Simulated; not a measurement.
# LuP (WC type): equation of state

The task here is to estimate one member of a computed series from the others.

Method: DFT PBE, scalar-relativistic, plane waves, PAW.

1 further run of the same task is left out (it didn't finish). Runs told in other sessions of the task aren't counted.

### The structure to begin with

It takes space group P-6m2 (No. 187, hexagonal). Conventional cell: a = 3.819 Å, b = 3.819 Å, c = 3.476 Å, α = 90.00°, β = 90.00°, γ = 120.00°. Around Lu (site symmetry -6m2) lie 6 P at 2.81 Å. P (site symmetry -6m2) has 6 Lu at 2.81 Å in its first shell of neighbours.

Structure file:

```cif
data_structure
_symmetry_space_group_name_H-M 'P-6m2'
_symmetry_Int_Tables_number 187
_cell_length_a 3.8194
_cell_length_b 3.8194
_cell_length_c 3.4757
_cell_angle_alpha 90.000
_cell_angle_beta 90.000
_cell_angle_gamma 120.000
_cell_volume 43.91
loop_
_atom_site_label
_atom_site_type_symbol
_atom_site_symmetry_multiplicity
_atom_site_Wyckoff_symbol
_atom_site_fract_x
_atom_site_fract_y
_atom_site_fract_z
_atom_site_occupancy
Lu1 Lu 1 a 0.00000 0.00000 0.00000 1
P1 P 1 f 0.66667 0.33333 0.50000 1
```

An earlier run at PBE left this cell at 21.955 Å³/atom and 0.00 GPa (10×10×10 mesh).

Volume factors to run: 0.980, 1.020, 0.960, 1.040, 1.070, 1.100, 0.945.

The first run:

Contents of input.yaml:

```yaml
crystal:
  lattice:
    - [3.7937758659, 0.0, 0.0]
    - [-1.896887933, 3.2855062761, 0.0]
    - [0.0, 0.0, 3.4523915448]
  atoms:
    - { symbol: Lu, position: [0.0, 0.0, 0.0] }
    - { symbol: P, position: [0.6666666667, 0.3333333333, 0.5] }
basis:
  ecutwfc: 420
  ecutrho_ratio: 4
kpoints:
  mp_grid: { grid: [10, 10, 10] }
hamiltonian:
  xc: pbe
scf:
  occupations: { method: gaussian, width: 0.05 }
output:
  forces: true
  stress: true
  eigenvalues: true
relax:
  f_tol: 0.01
  max_steps: 40
  cell: { stress_tol: 0.1, fix: [volume] }
```

On the command line:

```console
$ dft run input.yaml --threads 2 --pin off --max-ram 2662MiB --backend cpu --events-out ev --progress --plain --runs-dir out
```

Among the steps run: Volume × 0.980; At 1.020 of the relaxed volume; Scaling the volume by 0.960; Scaling the volume by 1.040; Volume × 1.070; At 1.100 of the relaxed volume; Volume × 0.945.

One of the session's tables, all rows but one given; the rest of the session is left out.

It belongs to the step «Energy and pressure against volume». 

| volume (Å³/atom) | energy (meV/atom) | pressure (GPa) |
| --- | --- | --- |
| 20.748 | 18.88 | 5.23 |
| 21.077 | 9.75 | 3.67 |
| 21.516 | 2.35 | 1.75 |
| 21.955 | 0.00 | 0.00 |
| 22.394 | 2.22 | -1.58 |
| 22.833 | ? | ? |
| 23.492 | 24.98 | -4.91 |
| 24.151 | 48.63 | -6.55 |

**Question.** Estimate the row for volume (Å³/atom) = 22.833.

Worked estimate for «energy (meV/atom)». A straight line through the neighbours (22.394, 2.22) and (23.492, 24.98) gives 2.22 + (24.98 − 2.22) × (22.833 − 22.394) / (23.492 − 22.394) = 11.32; a parabola fitted to 4 rows on both sides gives 8.75.

The run gave: energy (meV/atom): 8.57; pressure (GPa): -3.01. In «energy (meV/atom)» the line misses by +2.75 and the parabola by +0.18.

Wall times with 2 atoms in the input, where recorded: PBE fixed-volume relaxation (7 runs), 15 to 17 s each; PBE single point, 20 s. They ran on 2 threads of Arm Neoverse V2. Each time covers all that its run computed. The hosts were shared, and the program was a development build.
